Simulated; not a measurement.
Theory: DFT PBE, scalar-relativistic, plane waves, PAW. All cells share a 420 eV cutoff and Γ-centred k meshes spaced at most about 0.3 Å⁻¹ (about 0.25 or finer for metals, 2π included). No spin polarisation in the final relaxations.

All energies are static (0 K, no zero-point motion).

Compare these two cells of Al₄Ni₃Pd, each relaxed at this level.

A.

Space group Im-3m (No. 229). a = 5.894 Å, b = 5.894 Å, c = 5.894 Å, α = 90.00°, β = 90.00°, γ = 90.00°
```json
{"atom": "Al", "site": "8c", "symmetry": ".-3m", "x": "0.7500", "y": "0.2500", "z": "0.2500"}
{"atom": "Ni", "site": "6b", "symmetry": "4/mm.m", "x": "0.5000", "y": "0.0000", "z": "0.0000"}
{"atom": "Pd", "site": "2a", "symmetry": "m-3m", "x": "0.0000", "y": "0.0000", "z": "0.0000"}
```

B.

Space group P4/mmm (No. 123). a = 5.889 Å, b = 5.889 Å, c = 2.941 Å, α = 90.00°, β = 90.00°, γ = 90.00°
```tsv
atom	site	symmetry	x	y	z
Al	4j	m.2m	0.2594	0.7406	0.0000
Ni	2e	mmm.	0.5000	0.0000	0.5000
Ni	1d	4/mmm	0.5000	0.5000	0.5000
Pd	1b	4/mmm	0.0000	0.0000	0.5000
```

Problem. Which would you expect to be lower, and how large is the difference?

Solution. B is lower, by 16 meV/atom. A has space group Im-3m (No. 229), 12.8 Å³/atom and no gap on its mesh; B has space group P4/mmm (No. 123), 12.8 Å³/atom and no gap. Counting all near atoms (those within 1.25 times the shortest distance at each site; a plus sign parts nearer from farther groups), A has Al 8+6, Ni 8+6, Pd 8+6 and B has Al 14, Ni 8+6, Pd 8+6. Both come from invented guesses. A third cell relaxed alike, in P4/mmm, lies 9 meV/atom below the lower of the two.

Trial moments died out on the coarse mesh in Im-3m and P4/mmm; another magnetic start might hold. With atoms moved at random, P4/mmm came back. Other cells relaxed within their symmetry can be saddle points.

Wall-clock times with 8 atoms in the input, where recorded: PBE single point (2 runs), 10 to 27 s each; PBE cell relaxation (3 runs), 39 s to 1.7 min each. They ran on one thread of Intel Xeon Platinum 8488C (Sapphire Rapids). Launch command: `dft run input.yaml --threads 1 --pin off --max-ram 2560MiB --backend cpu --events-out ev --progress --plain --runs-dir out`. Each time covers all that its run computed. The hosts were shared, so the times are rough. The program was a development build.
